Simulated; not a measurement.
# Au/Be2C/Cd: conductance against the thickness of the layer, part 4 of 6

How fast does the current through Au/Be2C/Cd fall with each added layer? The lower electrode is Au fcc(111), the upper one Cd hcp(0001); the barrier is Be2C fluorite(111) (whole trilayers). In the first transport cell, after relaxation, the nearest pair of electrode and barrier is Au–Be at 2.50 Å, along the normal, at the lower face and Cd–Be at 3.41 Å, at a slant, too long for a bond, at the upper one. A gap without bonds adds to the barrier. All share a net of side 2.942 Å, which strains the lower electrode by +0.0 %, the upper one by -2.9 % and the barrier by -3.9 %, against typed lattice constants near PBE's. The first steps treat the bulk electrodes alone.

PBE DFT, plane waves, PAW files (the session's first sound run).

So far, transmission at the Fermi level (a spin, zone mean): step 5 (T(E) of the junction) 0.122. Also channels of the lower lead: step 5 0.806.

### 6. Conductance, atomic planes in the barrier 6, gap between the electrodes 9.19 Å

Level of this step: PBE DFT, plane waves, PAW files; ballistic transmission by layer matching between semi-infinite leads.

System of this step: Au/Be2C/Cd. The cell holds 25 atoms: 8 Au, 4 Be, 2 C and 11 Cd. Its edges and angles: a = 2.942 Å, b = 2.942 Å, c = 70.139 Å, α = 90.0°, β = 90.0°, γ = 120.0°. Regions: left electrode, 8 atoms (8 Au); barrier, 6 atoms (4 Be and 2 C); right electrode, 11 atoms (11 Cd). Vacuum lies along c.

The conductance needs T(E) within ten thermal energies of the Fermi level, on steps under 1.5 kT, and a finer mesh (30×30), since the current can rest on few wavevectors.

Input file input.yaml:

```yaml
crystal:
  lattice:
    - [2.942, 0.0, 0.0]
    - [-1.471, 2.5478467379, 0.0]
    - [0.0, 0.0, 70.139155651]
  atoms:
    - { symbol: Au, position: [0.66666667, 0.33333333, 0.0998016006] }
    - { symbol: Au, position: [0.0, 0.0, 0.1339618168] }
    - { symbol: Au, position: [0.33333333, 0.66666667, 0.1681220329] }
    - { symbol: Au, position: [0.66666667, 0.33333333, 0.202282249] }
    - { symbol: Au, position: [0.0, 0.0, 0.2364424651] }
    - { symbol: Au, position: [0.33333333, 0.66666667, 0.2706026813] }
    - { symbol: Au, position: [0.66666667, 0.33333333, 0.3047628974] }
    - { symbol: Au, position: [0.0, 0.0, 0.3400105317] }
    - { symbol: Be, position: [0.0, 0.0, 0.3756607496] }
    - { symbol: C, position: [0.33333333, 0.66666667, 0.385300554] }
    - { symbol: Be, position: [0.66666667, 0.33333333, 0.3932289851] }
    - { symbol: Be, position: [0.33333333, 0.66666667, 0.4121244034] }
    - { symbol: C, position: [0.66666667, 0.33333333, 0.4209973067] }
    - { symbol: Be, position: [0.0, 0.0, 0.4288315408] }
    - { symbol: Cd, position: [0.33333333, 0.66666667, 0.4709847659] }
    - { symbol: Cd, position: [0.0, 0.0, 0.5132343989] }
    - { symbol: Cd, position: [0.33333333, 0.66666667, 0.556230399] }
    - { symbol: Cd, position: [0.0, 0.0, 0.599226399] }
    - { symbol: Cd, position: [0.33333333, 0.66666667, 0.6422223991] }
    - { symbol: Cd, position: [0.0, 0.0, 0.6852183991] }
    - { symbol: Cd, position: [0.33333333, 0.66666667, 0.7282143992] }
    - { symbol: Cd, position: [0.0, 0.0, 0.7712103992] }
    - { symbol: Cd, position: [0.33333333, 0.66666667, 0.8142063993] }
    - { symbol: Cd, position: [0.0, 0.0, 0.8572023993] }
    - { symbol: Cd, position: [0.33333333, 0.66666667, 0.9001983994] }
kpoints:
  mp_grid: { grid: [12, 12, 1] }
scf:
  occupations: { method: fermi_dirac, width: 0.1 }
  max_iter: 150
hamiltonian:
  xc: pbe
output:
  transmission:
    kmesh: [30, 30]
    e_range: [-0.26, 0.27]
    de: 0.0375
    leads: [[3, 4], [19, 21]]
```

Run with:

```console
$ dft run input.yaml --threads 4 --pin off --max-ram 10240MiB --backend cpu --events-out ev --progress --plain --runs-dir out
```

Numbers of over 12 decimals in the logs are rounded to 6 here.

Log:

```text
[...]
Crystal: 25 atoms, lattice volume = 525.747 Å³
Basis set: ecut = 420 eV, 10135 PW (Γ)
Bands: 233, of which v1, the nominal top of the filled ones, is band 194 counted from 1 (193 counted from 0)
Symmetry: 6 space group operations
[...]
k-points: 19 of 144 (time reversal used)
[...]
SCF iter   1: F=—  HF=-196866.157842 eV  |F-HF|=—  |Δ(HF+E_count)|=         —  Δρ=4.15e-3  dr2=9.95e0  ethr=1.77e-3  ⟨swp⟩=6.8  Hψ=17644  notcnv=0  defer=239
[...]
SCF iter   8: F=-196866.007172 eV  HF=-196866.007172 eV  |F-HF|=3.32e-8  |Δ(HF+E_count)|=   3.25e-8  Δρ=2.43e-6  dr2=5.54e-8  ethr=2.58e-11  ⟨swp⟩=14.4  Hψ=20044  notcnv=0
SCF 1 converged in 8 iterations: F = -196866.007172 eV  dr2 = 5.54e-8
[...]
transmission: 543 of 5369 steps passed
transmission: 1074 of 5369 steps passed
[...]
transmission: 5369 of 5369 steps passed
SCF converged after 8 iterations
Free energy (F): -196866.007172 eV
[...]
Internal energy: -196865.811578 eV  (E = F + TS)
E sigma→0 (E₀):  -196865.909375 eV
Entropy (-TS):   -0.195594 eV (-7.824 meV/atom)
Fermi energy:    11.665975 eV
[...]
--- Band table (eV; the first three rows and the last of 19) ---
  k-point 0: bands = [... 190 lower, 9.5896, 9.5905, 9.7413, 9.7413, 9.9673, 10.5564, 11.2373, 11.2996, ... 35 higher]
  k-point 1: bands = [... 190 lower, 9.5989, 9.7528, 9.7603, 10.0499, 10.4859, 10.6649, 10.9149, 10.9342, ... 35 higher]
  k-point 2: bands = [... 190 lower, 9.7817, 9.7819, 10.0206, 10.1818, 10.3043, 10.3833, 10.7272, 11.1979, ... 35 higher]
  k-point 18: bands = [... 190 lower, 12.9475, 12.9829, 13.1314, 13.2355, 13.4351, 13.5320, 13.5640, 13.7753, ... 35 higher]
--- Transmission ---
  basis      : 61 plane waves across, 59 finite elements along
  points     : 91, standing for a mesh of 30 x 30
  filling    : by the input's occupations and mesh, since the crystals that have channels conduct as metals do. If one of these is a semiconductor, that mesh has misplaced its level
[...]
filled         : 61.3 meV under the level at which it is neutral
    channels       : 7.833333e-1 a spin
    conductance    : 8.1149e14 S/m² at 300 K; may be off by some 0.0 % by where its bands' edges are placed, 3.7 % from the k-mesh, 0.1 % from the distance to neutral
    slowest decay  : 0.0268 /Å at (0.0667, 0.0000)
[...]
filled         : 9.7 meV over the level at which it is neutral
    channels       : 5.611111e-1 a spin
[...]
slowest decay  : 0.0521 /Å at (0.3667, 0.1000)
  junction   : crystal 0 to crystal 1, 14.69 to 49.57 Å
    transmission   : 1.666635e-1 a spin
    conductance    : 1.7240e14 S/m² at 300 K (1.6378e14 on every other point, 1.7243e14 on every other energy)
    error estimate : 0.0 % from the energy spacing and 0.0 % from band edges of the leads and from resonances (wavevectors taken as independent; lower de), 6.8 % from the k-mesh, 12.6 % from the steps of its leads' Hamiltonians or their offsets (lay more layers), 1.7 % from the distance to neutral
    resistance     : 4.3158e-3 Ω µm² beyond half of each lead's own
```

It took 2.8 min on 4 threads of Arm Neoverse V1, shared host; peak memory 3.4 GiB.

Numbers from this step:

| Item | Value |
| --- | --- |
| free energy | -196866.0072 eV |
| Fermi energy | 11.67 eV |
| transmission at the Fermi level (a spin, zone mean) | 0.1667 |
| channels of the lower lead | 0.7833 |
| channels of the upper lead | 0.5611 |
| potential step in the lower lead | 21.2 meV |
| ballistic conductance of the lower lead | 8.11e14 S/m² |
| potential step in the upper lead | 91 meV |
| ballistic conductance of the upper lead | 5.76e14 S/m² |
| junction conductance | 1.72e14 S/m² |
| error estimates by source, in the log's order | 0, 0, 6.8, 12.6, 1.7 % |
| resistance-area product beyond the leads | 0.004316 Ω um² |

One spin. The transmission, zone mean by energy, zero at the Fermi level:

| energy (eV) | transmission, zone mean |
| --- | --- |
| -0.260 | 0.179 |
| -0.223 | 0.176 |
| -0.185 | 0.189 |
| -0.147 | 0.183 |
| -0.110 | 0.179 |
| -0.072 | 0.175 |
| -0.035 | 0.170 |
| 0.003 | 0.167 |
| 0.040 | 0.159 |
| 0.077 | 0.167 |
| 0.115 | 0.163 |
| 0.152 | 0.160 |
| 0.190 | 0.159 |
| 0.228 | 0.157 |
| 0.265 | 0.147 |

One spin. The open channels, zone mean by energy, zero at the Fermi level:

| energy (eV) | lower lead | upper lead |
| --- | --- | --- |
| -0.260 | 0.79 | 0.568 |
| -0.223 | 0.79 | 0.568 |
| -0.185 | 0.79 | 0.581 |
| -0.147 | 0.79 | 0.568 |
| -0.110 | 0.79 | 0.548 |
| -0.072 | 0.79 | 0.548 |
| -0.035 | 0.79 | 0.548 |
| 0.003 | 0.783 | 0.561 |
| 0.040 | 0.783 | 0.561 |
| 0.077 | 0.783 | 0.548 |
| 0.115 | 0.783 | 0.561 |
| 0.152 | 0.797 | 0.574 |
| 0.190 | 0.817 | 0.601 |
| 0.228 | 0.83 | 0.574 |
| 0.265 | 0.857 | 0.574 |

Transmission over k1 and k2. At 0.0025 eV from the Fermi level.

Ten even steps from '0' (0.000) to '9' (0.797), each cell a mean:
```
000000000000000000000000000000
000000000000000000000000000000
000000000000000000000000000000
000000013344321000000000000000
000000234566654310000000000000
000002455678876554200000000000
000003566788998776541000000000
000003567889978888764200000000
000002467898977789986520000000
000000357897900058987642000000
000000246789900002998654100000
000000024679992000989865300000
000000003578989555979876420000
000000000357888987999886530000
000000000024677789998776530000
000000000001355677887665420000
000000000000013456666654310000
000000000000000113444432100000
000000000000000000011100000000
000000000000000000000000000000
000000000000000000000000000000
000000000000000000000000000000
```
Columns: k1 (b1) from -0.5 to 0.467; rows upwards: k2 (b2) from -0.5 to 0.467.

G = 1.7e14 S/m² (1/G = 0.00580 Ω µm²). The largest error estimate is 13 %, from the leads' potential steps. In the worse lead the potential repeats within 91 meV, which the program flags as too much for a lead, so G carries that doubt. By hand, Landauer's formula with T at one energy: G = (e²/h) ΣT / A = 3.874e-5 S × 0.333 / 7.496 Å² = 1.7e14 S/m², with T summed over both spins. The printed value averages T over the Fermi window and is 1.0 times this.

### 7. Conductance, 28 atoms

System of this step: Au/Be2C/Cd. The cell holds 28 atoms: 8 Au, 6 Be, 3 C and 11 Cd. Its edges and angles: a = 2.942 Å, b = 2.942 Å, c = 72.720 Å, α = 90.0°, β = 90.0°, γ = 120.0°. Regions: left electrode, 8 atoms (8 Au); barrier, 9 atoms (6 Be and 3 C); right electrode, 11 atoms (11 Cd). Vacuum lies along c.

Barrier layers are added or taken out in the middle, and the relaxed faces stay.

Input file input.yaml:

```yaml
crystal:
  lattice:
    - [2.942, 0.0, 0.0]
    - [-1.471, 2.5478467379, 0.0]
    - [0.0, 0.0, 72.7198234924]
  atoms:
    - { symbol: Au, position: [0.66666667, 0.33333333, 0.0962598596] }
    - { symbol: Au, position: [0.0, 0.0, 0.1292078042] }
    - { symbol: Au, position: [0.33333333, 0.66666667, 0.1621557488] }
    - { symbol: Au, position: [0.66666667, 0.33333333, 0.1951036934] }
    - { symbol: Au, position: [0.0, 0.0, 0.228051638] }
    - { symbol: Au, position: [0.33333333, 0.66666667, 0.2609995826] }
    - { symbol: Au, position: [0.66666667, 0.33333333, 0.2939475273] }
    - { symbol: Au, position: [0.0, 0.0, 0.3279442999] }
    - { symbol: Be, position: [0.0, 0.0, 0.3623293694] }
    - { symbol: C, position: [0.33333333, 0.66666667, 0.3716270782] }
    - { symbol: Be, position: [0.66666667, 0.33333333, 0.3792741466] }
    - { symbol: Be, position: [0.33333333, 0.66666667, 0.3974990077] }
    - { symbol: C, position: [0.66666667, 0.33333333, 0.406545618] }
    - { symbol: Be, position: [0.0, 0.0, 0.4148607315] }
    - { symbol: Be, position: [0.66666667, 0.33333333, 0.4329868254] }
    - { symbol: C, position: [0.0, 0.0, 0.4415448487] }
    - { symbol: Be, position: [0.33333333, 0.66666667, 0.449101063] }
    - { symbol: Cd, position: [0.66666667, 0.33333333, 0.4897583621] }
    - { symbol: Cd, position: [0.33333333, 0.66666667, 0.5305086478] }
    - { symbol: Cd, position: [0.66666667, 0.33333333, 0.5719788137] }
    - { symbol: Cd, position: [0.33333333, 0.66666667, 0.6134489795] }
    - { symbol: Cd, position: [0.66666667, 0.33333333, 0.6549191454] }
    - { symbol: Cd, position: [0.33333333, 0.66666667, 0.6963893112] }
    - { symbol: Cd, position: [0.66666667, 0.33333333, 0.737859477] }
    - { symbol: Cd, position: [0.33333333, 0.66666667, 0.7793296429] }
    - { symbol: Cd, position: [0.66666667, 0.33333333, 0.8207998087] }
    - { symbol: Cd, position: [0.33333333, 0.66666667, 0.8622699746] }
    - { symbol: Cd, position: [0.66666667, 0.33333333, 0.9037401404] }
kpoints:
  mp_grid: { grid: [12, 12, 1] }
scf:
  occupations: { method: fermi_dirac, width: 0.1 }
  max_iter: 150
hamiltonian:
  xc: pbe
output:
  transmission:
    kmesh: [30, 30]
    e_range: [-0.26, 0.27]
    de: 0.0375
    leads: [[3, 4], [22, 24]]
```

Log:

```text
[...]
Crystal: 28 atoms, lattice volume = 545.091 Å³
Basis set: ecut = 420 eV, 10515 PW (Γ)
Bands: 238, of which v1, the nominal top of the filled ones, is band 198 counted from 1 (197 counted from 0)
Symmetry: 6 space group operations
[...]
k-points: 19 of 144 (time reversal used)
[...]
SCF iter   1: F=—  HF=-197303.235906 eV  |F-HF|=—  |Δ(HF+E_count)|=         —  Δρ=3.97e-3  dr2=9.90e0  ethr=1.77e-3  ⟨swp⟩=7.0  Hψ=18408  notcnv=0  defer=300
[...]
SCF iter   8: F=-197303.089673 eV  HF=-197303.089673 eV  |F-HF|=4.05e-8  |Δ(HF+E_count)|=   1.02e-8  Δρ=2.00e-6  dr2=6.39e-8  ethr=2.53e-11  ⟨swp⟩=15.2  Hψ=21080  notcnv=0
SCF 1 converged in 8 iterations: F = -197303.089673 eV  dr2 = 6.39e-8
[...]
transmission: 543 of 5369 steps passed
transmission: 1074 of 5369 steps passed
[...]
transmission: 5369 of 5369 steps passed
SCF converged after 8 iterations
Free energy (F): -197303.089673 eV
[...]
Internal energy: -197302.890739 eV  (E = F + TS)
E sigma→0 (E₀):  -197302.990206 eV
Entropy (-TS):   -0.198934 eV (-7.105 meV/atom)
Fermi energy:    11.604211 eV
[...]
--- Band table (eV; the first three rows and the last of 19) ---
  k-point 0: bands = [... 194 lower, 9.6797, 9.6797, 10.0145, 10.5575, 10.8773, 10.8773, 11.2505, 11.4557, ... 36 higher]
  k-point 1: bands = [... 194 lower, 9.7650, 10.0452, 10.2331, 10.4994, 10.5093, 10.8143, 11.0041, 11.2503, ... 36 higher]
  k-point 2: bands = [... 194 lower, 9.7349, 9.7959, 10.0354, 10.2280, 10.4021, 10.5774, 10.7219, 11.1851, ... 36 higher]
  k-point 18: bands = [... 194 lower, 12.8816, 12.9084, 13.0630, 13.1712, 13.3666, 13.4599, 13.5021, 13.6915, ... 36 higher]
--- Transmission ---
  basis      : 61 plane waves across, 59 finite elements along
  points     : 91, standing for a mesh of 30 x 30
[...]
filled         : 61.3 meV under the level at which it is neutral
    channels       : 7.833333e-1 a spin
[...]
slowest decay  : 0.0268 /Å at (0.0667, 0.0000)
[...]
filled         : 17.4 meV over the level at which it is neutral
    channels       : 5.611111e-1 a spin
[...]
slowest decay  : 0.0544 /Å at (0.3667, 0.1000)
  junction   : crystal 0 to crystal 1, 14.69 to 49.13 Å
    transmission   : 1.147706e-1 a spin
[...]
resistance     : 6.7323e-3 Ω µm² beyond half of each lead's own
```

The job ended after 3.2 min (4 threads; peak memory 3.6 GiB; 12 min of CPU time).

Numbers from this step:

| Item | Value |
| --- | --- |
| free energy | -197303.0897 eV |
| Fermi energy | 11.60 eV |
| transmission at the Fermi level (a spin, zone mean) | 0.1148 |
| potential step in the lower lead | 21.5 meV |
| ballistic conductance of the lower lead | 8.12e14 S/m² |
| potential step in the upper lead | 39.5 meV |
| junction conductance | 1.22e14 S/m² |
| error estimates by source, in the log's order | 0, 0, 7.6, 13.1, 4.2 % |
| resistance-area product beyond the leads | 0.006732 Ω um² |

One spin. The transmission, zone mean by energy, zero at the Fermi level:

```
energy (eV)  transmission, zone mean
     -0.260                    0.147
     -0.223                    0.151
     -0.185                    0.146
     -0.147                    0.150
     -0.110                    0.141
     -0.072                    0.133
     -0.035                    0.122
      0.003                    0.115
      0.040                    0.112
      0.077                    0.115
      0.115                    0.109
      0.152                    0.103
      0.190                   0.0993
      0.228                   0.0951
      0.265                   0.0910
```

One spin. The open channels, zone mean by energy, zero at the Fermi level:

| energy (eV) | lower lead | upper lead |
| --- | --- | --- |
| -0.260 | 0.79 | 0.568 |
| -0.223 | 0.79 | 0.568 |
| -0.185 | 0.79 | 0.581 |
| -0.147 | 0.79 | 0.574 |
| -0.110 | 0.79 | 0.548 |
| -0.072 | 0.79 | 0.534 |
| -0.035 | 0.79 | 0.561 |
| 0.003 | 0.783 | 0.561 |
| 0.040 | 0.783 | 0.561 |
| 0.077 | 0.783 | 0.561 |
| 0.115 | 0.783 | 0.574 |
| 0.152 | 0.797 | 0.588 |
| 0.190 | 0.817 | 0.574 |
| 0.228 | 0.83 | 0.574 |
| 0.265 | 0.857 | 0.561 |

Transmission over k1 and k2. At 0.0025 eV from the Fermi level.

Ten even steps from '_' (0.000) to '@' (0.726), each cell a mean:
```
____________________________________________________________
____________________________________________________________
____________________________________________________________
________________..::::::....________________________________
____________....::--======--::..____________________________
__________..::----==**####**==----::..______________________
__________..--==++++**%%@@%%##++++====::____________________
__________..--++**####%%##--########**++--..________________
__________..--++##%%@@++%%++++**####%%##++--..______________
____________..--++##@@--##______----%%%%**==::..____________
____________..::--++####%%________..%%%%**++--::____________
______________..::==**%%##++..______##++%%**++--..__________
________________..--++##@@++##==----%%--@@%%**==::__________
__________________..--++##%%%%%%##::####%%%%##++--..________
____________________..--==++++**##@@@@%%****++==--..________
________________________..----==++**####**====--::..________
____________________________..::--==++++++==--::..__________
__________________________________..::::::::....____________
____________________________________________________________
____________________________________________________________
____________________________________________________________
____________________________________________________________
```
Columns: k1 (b1) from -0.5 to 0.467; rows upwards: k2 (b2) from -0.5 to 0.467.

G = 1.2e14 S/m² (1/G = 0.00822 Ω µm²), 0.71 times the step before of this kind. The largest error estimate is 13 %, from the leads' potential steps. In the worse lead the potential repeats within 40 meV, which the program flags as too much for a lead, so G carries that doubt.

### 8. Conductance, atomic planes in the barrier 12, gap between the electrodes 14.35 Å

System of this step: Au/Be2C/Cd. The cell holds 31 atoms: 8 Au, 8 Be, 4 C and 11 Cd. Cell: a = 2.942 Å, b = 2.942 Å, c = 75.300 Å, α = 90.0°, β = 90.0°, γ = 120.0°. Regions: left electrode, 8 atoms (8 Au); barrier, 12 atoms (8 Be and 4 C); right electrode, 11 atoms (11 Cd). Vacuum lies along c.

Barrier layers are added or taken out in the middle, and the relaxed faces stay.

Input file input.yaml:

```yaml
crystal:
  lattice:
    - [2.942, 0.0, 0.0]
    - [-1.471, 2.5478467379, 0.0]
    - [0.0, 0.0, 75.3004913338]
  atoms:
    - { symbol: Au, position: [0.66666667, 0.33333333, 0.0929608808] }
    - { symbol: Au, position: [0.0, 0.0, 0.1247796469] }
    - { symbol: Au, position: [0.33333333, 0.66666667, 0.1565984129] }
    - { symbol: Au, position: [0.66666667, 0.33333333, 0.1884171789] }
    - { symbol: Au, position: [0.0, 0.0, 0.220235945] }
    - { symbol: Au, position: [0.33333333, 0.66666667, 0.252054711] }
    - { symbol: Au, position: [0.66666667, 0.33333333, 0.283873477] }
    - { symbol: Au, position: [0.0, 0.0, 0.3167051262] }
    - { symbol: Be, position: [0.0, 0.0, 0.3499117644] }
    - { symbol: C, position: [0.33333333, 0.66666667, 0.3588908259] }
    - { symbol: Be, position: [0.66666667, 0.33333333, 0.3662758171] }
    - { symbol: Be, position: [0.33333333, 0.66666667, 0.3838760832] }
    - { symbol: C, position: [0.66666667, 0.33333333, 0.3926126518] }
    - { symbol: Be, position: [0.0, 0.0, 0.4006427931] }
    - { symbol: Be, position: [0.66666667, 0.33333333, 0.4181476769] }
    - { symbol: C, position: [0.0, 0.0, 0.4268842454] }
    - { symbol: Be, position: [0.33333333, 0.66666667, 0.4349143867] }
    - { symbol: Be, position: [0.0, 0.0, 0.4524192705] }
    - { symbol: C, position: [0.33333333, 0.66666667, 0.4606839968] }
    - { symbol: Be, position: [0.66666667, 0.33333333, 0.4679812475] }
    - { symbol: Cd, position: [0.0, 0.0, 0.5072451562] }
    - { symbol: Cd, position: [0.66666667, 0.33333333, 0.5465988647] }
    - { symbol: Cd, position: [0.0, 0.0, 0.5866477819] }
    - { symbol: Cd, position: [0.66666667, 0.33333333, 0.626696699] }
    - { symbol: Cd, position: [0.0, 0.0, 0.6667456162] }
    - { symbol: Cd, position: [0.66666667, 0.33333333, 0.7067945334] }
    - { symbol: Cd, position: [0.0, 0.0, 0.7468434505] }
    - { symbol: Cd, position: [0.66666667, 0.33333333, 0.7868923677] }
    - { symbol: Cd, position: [0.0, 0.0, 0.8269412849] }
    - { symbol: Cd, position: [0.66666667, 0.33333333, 0.866990202] }
    - { symbol: Cd, position: [0.0, 0.0, 0.9070391192] }
kpoints:
  mp_grid: { grid: [12, 12, 1] }
scf:
  occupations: { method: fermi_dirac, width: 0.1 }
  max_iter: 150
hamiltonian:
  xc: pbe
output:
  transmission:
    kmesh: [30, 30]
    e_range: [-0.26, 0.27]
    de: 0.0375
    leads: [[3, 4], [25, 27]]
```

Log:

```text
[...]
Crystal: 31 atoms, lattice volume = 564.435 Å³
Basis set: ecut = 420 eV, 10871 PW (Γ)
Bands: 243, of which v1, the nominal top of the filled ones, is band 202 counted from 1 (201 counted from 0)
Symmetry: 6 space group operations
[...]
k-points: 19 of 144 (time reversal used)
[...]
channels       : 7.833333e-1 a spin
[...]
slowest decay  : 0.0268 /Å at (0.0667, 0.0000)
[...]
filled         : 18.2 meV over the level at which it is neutral
    channels       : 5.611111e-1 a spin
[...]
slowest decay  : 0.0547 /Å at (0.3667, 0.1000)
  junction   : crystal 0 to crystal 1, 14.69 to 51.71 Å
    transmission   : 7.119484e-2 a spin
[...]
resistance     : 1.1393e-2 Ω µm² beyond half of each lead's own
[key lines of the parts left out:]
SCF converged after 8 iterations
Free energy (F): -197740.148443 eV
Fermi energy:    11.551687 eV
```

It took 3.4 min on 4 threads; peak memory 3.8 GiB; 13 min of CPU time.

G = 7.8e13 S/m² (1/G = 0.0129 Ω µm²), 0.64 times the step before of this kind. The largest error estimate is 19 %, from the leads' potential steps. In the worse lead the potential repeats within 40 meV, which the program flags as too much for a lead, so G carries that doubt.

[end of part 4 of 6]

[Logs are printed without paths, hosts, clocks, repeated set-up lines and the standing remarks that a program may print on its own settings, such as how far it seeks lower states.]

[Hosts, paths, dates, database ids (printed as entryN), source tags and the programs' standing remarks are cut or masked in the printed files.]
